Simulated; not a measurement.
## Ga started on an Al site next to a P vacancy in wurtzite AlP, 95 atoms, charge +1

The calculation used DFT, PBEsol, PAW, plane waves.

Command:

```sh
dft run in.yaml --threads 8 --pin off --max-ram 118750MiB --runs-dir r --events-out ev --progress --plain --backend cuda --devices 0,
```

The input less its lattice and atoms:

```yaml
crystal:
  symmetry: { detect: false }
kpoints:
  mp_grid: { grid: [1, 1, 1], shift: [0.25, 0.25, 0.25] }
hamiltonian:
  xc: pbesol
total_charge: 1
scf:
  occupations: { method: fermi_dirac, width: 0.01 }
relax:
  f_tol: 0.03
  max_steps: 80
  escape_saddle: false
  adjacent_minimum: "off"
output:
  forces: true
  eigenvalues: true
  populations: true
  charged_corrections: { epsilon: 10 }
```

Start:

```
Al Ga P
1.0
    11.58500    0.00000    0.00000
     0.00000   13.37721    0.00000
     0.00000    0.00000   12.67598
Al Ga P
47 1 47
Direct
  0.00010 0.16539 0.99709
  0.99986 0.16853 0.50234
  0.33301 0.16771 0.99906
  0.33163 0.16293 0.50118
  0.16804 0.41675 0.99802
  0.16954 0.41848 0.50032
  0.99725 0.66702 0.99882
  0.99981 0.66648 0.49769
  0.66859 0.16537 0.99891
  0.66436 0.16637 0.49750
  0.50041 0.41517 0.00049
  0.33571 0.66402 0.99962
  0.33309 0.67055 0.50147
  0.16578 0.91698 0.00122
  0.16538 0.91740 0.49838
  0.83639 0.41529 0.99976
  0.83221 0.41560 0.49852
  0.66563 0.66457 0.00089
  0.66719 0.66476 0.49924
  0.50079 0.91485 0.00088
  0.50108 0.91919 0.50094
  0.83199 0.91858 0.99615
  0.83377 0.91420 0.49921
  0.16476 0.08465 0.24760
  0.17071 0.08207 0.75121
  0.00205 0.33177 0.25170
  0.00113 0.33296 0.75113
  0.50061 0.08531 0.24877
  0.49914 0.08393 0.74992
  0.33268 0.33247 0.24773
  0.33623 0.33545 0.75006
  0.16629 0.58109 0.25110
  0.16560 0.58421 0.74938
  0.00142 0.83622 0.25220
  0.99938 0.83185 0.74757
  0.83289 0.08226 0.25128
  0.83449 0.08196 0.75128
  0.66586 0.33241 0.24902
  0.66790 0.33730 0.74947
  0.49937 0.58245 0.24976
  0.49961 0.58306 0.75075
  0.33288 0.83237 0.25202
  0.33245 0.83329 0.75074
  0.83393 0.58243 0.24959
  0.83260 0.58462 0.75018
  0.66187 0.83629 0.25124
  0.66547 0.83224 0.74913
  0.50016 0.41998 0.50021
  0.00139 0.16889 0.18918
  0.99935 0.16554 0.68702
  0.33404 0.16853 0.19098
  0.33380 0.16573 0.68905
  0.16353 0.41746 0.18655
  0.16841 0.41734 0.68900
  0.99982 0.66770 0.18847
  0.00079 0.66645 0.68595
  0.66672 0.16610 0.18637
  0.66560 0.16834 0.68591
  0.50009 0.41623 0.18814
  0.49927 0.41673 0.68723
  0.33268 0.66602 0.18462
  0.33457 0.66718 0.68766
  0.16679 0.91682 0.18790
  0.16947 0.91673 0.68859
  0.83461 0.41686 0.18882
  0.83428 0.41480 0.68547
  0.66434 0.66593 0.18572
  0.66178 0.66572 0.68521
  0.50130 0.91662 0.18690
  0.49739 0.91585 0.68556
  0.83605 0.91743 0.18740
  0.83272 0.91802 0.68717
  0.16845 0.08441 0.43713
  0.16457 0.08106 0.93657
  0.00041 0.33496 0.43809
  0.99917 0.33549 0.93901
  0.49931 0.08129 0.43700
  0.50012 0.08337 0.93771
  0.33292 0.33489 0.93537
  0.16497 0.58099 0.43706
  0.16481 0.58309 0.93691
  0.00073 0.83364 0.43811
  0.00233 0.83260 0.93985
  0.83523 0.08184 0.43540
  0.83142 0.08481 0.93795
  0.66687 0.33220 0.43955
  0.66701 0.32850 0.93911
  0.50143 0.58032 0.43737
  0.50001 0.58089 0.93791
  0.33363 0.83405 0.43507
  0.33358 0.83305 0.93816
  0.83088 0.58376 0.43721
  0.83478 0.58483 0.93779
  0.66676 0.83223 0.43902
  0.66508 0.83081 0.93596
```

Steps:

```csv
step,energy less the first (eV),largest force component (eV/Å)
start,0.000,0.846
1,-0.647,0.270
2,-0.731,0.085
3,-0.737,0.063
4,-0.741,0.058
5,-0.753,0.097
6,-0.757,0.063
7,-0.760,0.017
```

End:

```xyz
95
Lattice="11.5850 0.0000 0.0000 0.0000 13.3772 0.0000 0.0000 0.0000 12.6760" Properties=species:S:1:pos:R:3 pbc="T T T"
Al   11.5818    2.2251   12.6487
Al   11.5517    2.2117    6.3328
Al    3.8514    2.2415    0.0273
Al    3.7910    2.4109    6.2279
Al    1.9407    5.5551    0.0294
Al    2.0340    5.4436    6.2464
Al    0.0120    8.9109   12.6659
Al    0.0346    8.8712    6.3382
Al    7.7163    2.2198   12.6622
Al    7.7140    2.1944    6.3589
Al    5.7728    5.5562    0.0620
Al    3.8583    8.9124   12.6677
Al    3.8487    8.9206    6.3645
Al    1.9286   12.2661   12.6587
Al    1.9392   12.2732    6.3369
Al    9.6619    5.5759   12.6603
Al    9.6861    5.5948    6.3538
Al    7.7251    8.9210   12.6734
Al    7.7310    8.9485    6.3493
Al    5.7852   12.2706   12.6657
Al    5.7485   12.3143    6.3382
Al    9.6541   12.2485   12.6707
Al    9.6609   12.2313    6.3301
Al    1.8964    1.1017    3.1577
Al    1.9359    1.1367    9.4769
Al   11.5545    4.4415    3.1556
Al    0.0228    4.4537    9.4822
Al    5.7898    1.1148    3.1686
Al    5.7662    1.1354    9.4849
Al    3.7980    4.4182    3.3425
Al    3.8428    4.4424    9.5231
Al    1.9373    7.8032    3.1691
Al    1.9407    7.7769    9.4917
Al   11.5848   11.1362    3.1637
Al    0.0059   11.1440    9.4987
Al    9.6428    1.1000    3.1500
Al    9.6513    1.0954    9.5087
Al    7.7167    4.4517    3.1418
Al    7.7412    4.4457    9.5298
Al    5.7892    7.7980    3.1491
Al    5.7930    7.8178    9.5324
Al    3.8543   11.1524    3.1561
Al    3.8572   11.1624    9.5092
Al    9.6564    7.8041    3.1616
Al    9.6620    7.8095    9.5093
Al    7.7105   11.1471    3.1628
Al    7.7166   11.1570    9.5033
Ga    6.0683    5.7070    6.4436
P    11.5673    2.2225    2.3499
P    11.5708    2.2241    8.7056
P     3.8421    2.2365    2.4276
P     3.8533    2.2703    8.6235
P     1.9308    5.5523    2.4311
P     1.9650    5.5497    8.6359
P     0.0078    8.9067    2.3697
P     0.0165    8.9067    8.7095
P     7.7149    2.2225    2.3634
P     7.7234    2.2247    8.7261
P     5.7251    5.5335    2.4743
P     5.7931    5.5683    8.7442
P     3.8615    8.9184    2.3703
P     3.8651    8.9228    8.7314
P     1.9220   12.2579    2.3609
P     1.9322   12.2753    8.7079
P     9.6414    5.5777    2.3629
P     9.6626    5.5746    8.7226
P     7.7219    8.9120    2.3751
P     7.7230    8.9190    8.7204
P     5.7859   12.2683    2.3686
P     5.7849   12.2783    8.7092
P     9.6507   12.2448    2.3717
P     9.6563   12.2490    8.7034
P     1.9149    1.1423    5.5283
P     1.9404    1.1236   11.8640
P     0.0164    4.4411    5.5300
P     0.0125    4.4618   11.8678
P     5.7299    1.2001    5.5396
P     5.7666    1.1278   11.8725
P     3.8641    4.4570   11.8933
P     1.9822    7.7167    5.5418
P     1.9356    7.7729   11.8785
P     0.0228   11.1153    5.5422
P     0.0020   11.1403   11.8735
P     9.6349    1.0874    5.5295
P     9.6475    1.1023   11.8787
P     7.7641    4.4153    5.5262
P     7.7097    4.4644   11.9086
P     5.7812    7.8195    5.5332
P     5.7939    7.7790   11.9118
P     3.8555   11.1428    5.5350
P     3.8588   11.1434   11.8811
P     9.6538    7.8136    5.5410
P     9.6559    7.8073   11.8817
P     7.6860   11.1809    5.5412
P     7.7132   11.1488   11.8782
```

The run converged.

Time: 16 s of wall time on one NVIDIA GB300 with 8 processor threads, on a host shared with other runs; peak host memory 2.1 GiB.

Question: How much energy did the relaxation gain, and which atom moved most?

Answer: 0.76 eV in 7 steps, from a start with small random displacements; atom 48 (Ga) moved 0.31 Å, the median atom 0.04 Å (drift of the whole cell removed).

The one k point has no symmetry partners, which can distort the end along one axis.
